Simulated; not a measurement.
# KYSe2: a single-point run

Aim: a sound single-point run of KYSe2. The structure is shown as the input types it. The cell is built on a prototype (ordering on rocksalt) and needn't be the phase found in nature.

Method: density functional or hybrid calculation with the settings of its input, plane waves (as first typed).

3 further runs of the same task are left out: 3 that didn't finish.

## Step 1: The structure to begin with

Symmetry: R-3m, No. 166, trigonal system. Conventional cell: a = 4.200 Å, b = 4.200 Å, c = 22.831 Å, α = 90.00°, β = 90.00°, γ = 120.00°. K (site symmetry -3m) has 6 Se at 3.30 Å as nearest neighbours. Y (site symmetry -3m) has 6 Se at 2.89 Å as nearest neighbours. Around Se (site symmetry 3m) lie 3 Y at 2.89 Å and 3 K at 3.30 Å.

Coordinates:

```
CELL_PARAMETERS angstrom
2.10014 1.21251 7.61039
-2.10014 1.21251 7.61039
0.00000 -2.42503 7.61039
ATOMIC_POSITIONS crystal
K 0.00000 0.00000 0.00000
Y 0.50000 0.50000 0.50000
Se 0.23543 0.23543 0.23543
Se 0.76457 0.76457 0.76457
```

## Step 2: Running it

Input file input.yaml:

```yaml
crystal:
  lattice:
    - [2.1001368361, 1.2125145677, 7.6103941307]
    - [-2.1001368361, 1.2125145677, 7.6103941307]
    - [0.0, -2.4250291354, 7.6103941307]
  atoms:
    - { symbol: K, position: [1.0, 0.0, 0.0] }
    - { symbol: "Y", position: [0.5, 0.5, 0.5] }
    - { symbol: Se, position: [0.2354262155, 0.2354262155, 0.2354262155] }
    - { symbol: Se, position: [0.7645737845, 0.7645737845, 0.7645737845] }
kpoints:
  mp_grid: { grid: [4, 4, 4] }
hamiltonian:
  xc: hse06
scf:
  occupations: { method: fixed }
  n_extra_bands: 5
  max_iter: 91
output:
  forces: true
  stress: true
  eigenvalues: true
basis:
  ecutwfc: 120
```

Command:

```console
dft run input.yaml --threads 4 --pin off --max-ram 3686MiB --backend cpu --events-out ev --progress --plain --runs-dir out
```

Q: Will this input give a usable result? If not, why, and what should change?

The program finished normally, with warnings (cutoff below recommended, stress exchange threshold loose, stress scf threshold loose). Its log warns: «basis.ecutwfc = 120 eV is below the records' recommended 420 eV ...»

In the input, basis.ecutwfc is 120. With so few plane waves the basis is incomplete by a wide margin. The potentials' recommended cutoff is 420 eV.

To check: delete basis.ecutwfc (the default then holds).

Cost: of two timed runs behind this (inputs of 4 atoms), the shorter took 6.1 s of wall time and the longer 28 s, on 4 threads (processor not recorded). For example: HSE06 single point, 28 s. The program was a development build.
